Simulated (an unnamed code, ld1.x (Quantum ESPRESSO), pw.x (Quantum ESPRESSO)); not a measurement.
# What a changed setting does to a pw.x run (bcc Mn)

Potential: ultrasoft, ld1.x (Quantum ESPRESSO) 7.5, PBEsol; core [Ar], reference 3d5 4s2 4p0; waves: 4s (bound): rcut 2.15, rcutus 2.55 bohr; 4s channel at 0.25 Ry: rcut 2.15, rcutus 2.55 bohr; 4p (bound, empty): rcut 2.20, rcutus 2.55 bohr; 4p channel at 1.9 Ry: rcut 2.20, rcutus 2.55 bohr; 3d (bound): rcut 1.20, rcutus 1.40 bohr; 3d channel at 0.1 Ry: rcut 1.20, rcutus 1.40 bohr; 4f channel at 0.5 Ry: rcut 1.95, rcutus 2.50 bohr; 4f channel at 2.4 Ry: rcut 1.95, rcutus 2.50 bohr; local part: all-electron potential smoothed inside 2.40 bohr (lloc = -1); core correction: none; augmentation: built from norm-conserving waves at rcut, not smoothed further.

The reference run (k-mesh 17³, cutoffs 110/880 Ry, Fermi–Dirac 0.01 Ry, mixing_beta 0.4, conv_thr 1e-9, no spin) gives 4.25 GPa at 10.408 Å³/atom, where all-electron LAPW gives 0.50 GPa. This run, with its own iteration cap, changes occupations to fixed, a wrong or extreme entry chosen on purpose.

```
&control
  calculation='scf', prefix='x', pseudo_dir='./', outdir='./tmp', tstress=.true., disk_io='none'
/
&system
  ibrav=0, nat=1, ntyp=1, ecutwfc=110, ecutrho=880, nbnd=11,
  occupations='fixed'
/
&electrons
  conv_thr=1e-09, mixing_beta=0.4, electron_maxstep=70
/
ATOMIC_SPECIES
Mn 1.0 Mn.UPF
CELL_PARAMETERS angstrom
  -1.37542136 1.37542136 1.37542136
  1.37542136 -1.37542136 1.37542136
  1.37542136 1.37542136 -1.37542136
ATOMIC_POSITIONS crystal
Mn 0.0000 0.0000 0.0000
K_POINTS automatic
17 17 17 0 0 0
```

```bash
pw.x < Mn.scf.in > Mn.scf.out
```

Question: How does the run end?

Answer: It stops with "electrons: charge is wrong: smearing is needed".

```
Message from routine setup:
     the system is metallic, specify occupations
     Message from routine setup:
     using ibrav=0 with symmetry is DISCOURAGED, use correct ibrav instead
     lattice parameter (alat)  =       4.5019  a.u.
     unit-cell volume          =      70.2367 (a.u.)^3
     number of electrons       =         7.00
     number of Kohn-Sham states=           11
     kinetic-energy cutoff     =     110.0000  Ry
     charge density cutoff     =     880.0000  Ry
     scf convergence threshold =      1.0E-09
     Exchange-correlation= PBESOL
     number of k points=   165
     iteration #  1     ecut=   110.00 Ry     beta= 0.40
     Error in routine electrons (1):
     charge is wrong: smearing is needed
```

The run took about 7.4 s on one core of a shared host (AMD EPYC 7R43 64-Core Processor, 256 threads, 1004 GiB, load 47).
